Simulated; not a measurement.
**Structure optimisation: sodium, hcp**

Level of theory: DFT, r2SCAN, plane waves (500 eV) with PAW, scalar-relativistic. The PAW files were generated under PBE, with cores re-solved for the functional.

k-point mesh 10×10×5, Fermi-Dirac smearing 0.1 eV, no spin polarisation. Cell and atoms relax.

Starting structure:

```yaml
crystal:
  lattice:
    - [3.76404, 0.00000, 0.00000]
    - [-1.88202, 3.25976, 0.00000]
    - [0.00000, 0.00000, 6.14668]
  atoms:
    - { symbol: Na, position: [0.33333, 0.66667, 0.25000] }
    - { symbol: Na, position: [0.66667, 0.33333, 0.75000] }
```

Q: What cell does the relaxation end in?

A: P6_3/mmc with a = 3.764 Å, c = 6.147 Å (c/a = 1.633); 37.71 Å³ per atom against 37.71 at the start (0.0 %).

Q: How much energy does the relaxation gain?

A: 0.0 meV per atom.

Path of the relaxation (the plane waves are chosen anew near the end, which can shift the energy a little):

```csv
step,E − E(final) (meV/atom),V (Å³/atom),P (GPa),max force (eV/Å)
0,0.00,37.709,0.02,0.000
1,0.00,37.709,0.02,0.000
```

The r2SCAN relaxation behind this (2 atoms in its input) took 15 s (wall time) on one thread of Intel Xeon Platinum 8259CL (Skylake/Cascade Lake). Command: `dft run input.yaml --threads 1 --pin off --max-ram 3584MiB --backend cpu --events-out ev --progress --plain --runs-dir out`. The host was shared with other jobs. The program was a development build.
